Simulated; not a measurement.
**N started on an O site in rocksalt BaO, 64 atoms, charge −1**

All numbers come from an electronic-structure code (PAW, plane waves, no spin–orbit coupling) at the single k point (¼, ¼, ¼) without its symmetry partners. The atoms were relaxed with PBEsol in a fixed cell; other functionals are single points on those atoms unless said otherwise. The valence top and gap of the host come from its small cell on a dense mesh, with the band extrema sought between the mesh points, lined up by the mean potential, PBEsol gap 1.84 eV, HSE06 gap 3.22 eV. The charge correction uses an assumed dielectric constant of 34.

Relaxed structure:

```
O N Ba
1.0
    10.98076    0.00000    0.00000
     0.00000   10.98076    0.00000
     0.00000    0.00000   10.98076
O N Ba
31 1 32
Cartesian
  2.7471 0.0017 0.0008
  2.7508 0.0017 5.4919
  2.7516 5.4920 0.0020
  8.2378 0.0014 0.0030
  8.2410 10.9778 5.4931
  8.2420 5.4903 0.0035
  8.2426 5.4862 5.4925
  10.9745 2.7366 0.0029
  10.9488 2.7102 5.4914
  10.9747 8.2412 0.0021
  10.9489 8.2653 5.4921
  5.4979 2.7366 0.0034
  5.5251 2.7114 5.4940
  5.4997 8.2427 0.0021
  5.5270 8.2691 5.4937
  10.9746 10.9802 2.7401
  10.9749 10.9789 8.2441
  10.9481 5.4893 2.7148
  10.9483 5.4870 8.2715
  5.4985 0.0021 2.7398
  5.4994 0.0000 8.2454
  5.5229 5.4918 2.7136
  5.5248 5.4910 8.2731
  2.7447 2.7119 2.7177
  2.7449 2.7119 8.2735
  2.7477 8.2702 2.7127
  2.7465 8.2690 8.2707
  8.2340 2.7385 2.7409
  8.2355 2.7382 8.2465
  8.2378 8.2435 2.7390
  8.2386 8.2436 8.2452
  2.7530 5.4923 5.4934
  0.0056 10.9786 0.0025
  0.0093 10.9792 5.4936
  0.0085 5.4887 0.0028
  0.0240 5.4896 5.4939
  5.4834 10.9791 0.0029
  5.4785 10.9803 5.4927
  5.4796 5.4887 0.0032
  5.4637 5.4880 5.4927
  2.7445 2.7561 0.0040
  2.7432 2.7679 5.4933
  2.7453 8.2221 0.0033
  2.7440 8.2098 5.4928
  8.2347 2.7500 0.0031
  8.2348 2.7546 5.4941
  8.2342 8.2274 0.0017
  8.2342 8.2248 5.4936
  2.7438 10.9804 2.7579
  2.7453 10.9795 8.2284
  2.7439 5.4885 2.7730
  2.7426 5.4885 8.2138
  8.2350 10.9799 2.7531
  8.2335 10.9791 8.2327
  8.2349 5.4895 2.7606
  8.2347 5.4888 8.2265
  0.0079 2.7537 2.7585
  0.0086 2.7522 8.2299
  0.0080 8.2250 2.7571
  0.0092 8.2250 8.2289
  5.4801 2.7536 2.7580
  5.4789 2.7541 8.2291
  5.4793 8.2246 2.7580
  5.4783 8.2227 8.2275
```

Chemical potentials μ are those of reference phases of the elements at zero temperature by the same functional (the usual solids, diamond for C, grey Sn, and the molecules H2, N2, O2, F2, Cl2, Br2 and S8).

```
functional  E(defect) − E(host) − Σ nμ + q·E_VBM (eV)  monopole (eV)  alignment (eV)  formation energy at E_F = VBM (eV)  moment (μB)            wall time, shared host
    PBEsol                                       6.28           0.05            0.00                                6.33  0 (no spin)  6 s on NVIDIA GB300 (relaxation)
     HSE06                                       7.46           0.05            0.00                                7.51  0 (no spin)              38 s on NVIDIA GB300
```

Problem. How does the monopole term follow by hand for this cubic cell?

Solution. q²·α·e²/(4πε₀)/(2εL) with the Madelung constant α = 2.837 and e²/4πε₀ = 14.40 eV·Å: 1 × 2.837 × 14.40 / (2 × 34 × 10.981) = 0.05 eV.

HSE06 one-electron levels near the gap (the ten most localised at most), from the host's valence top, not corrected for the charge's images:

```
level (eV)  spin  filling  atoms sharing it  element of the atom with most weight
      1.40  both     2.00               1.9                                     N
      1.40  both     2.00               1.9                                     N
      1.40  both     2.00               1.9                                     N
```

All elements are taken at their own reference at once; growth conditions shift these energies, within the limits that competing phases set.

One k point and a cell of this size can leave errors of several tenths of an eV in such numbers.
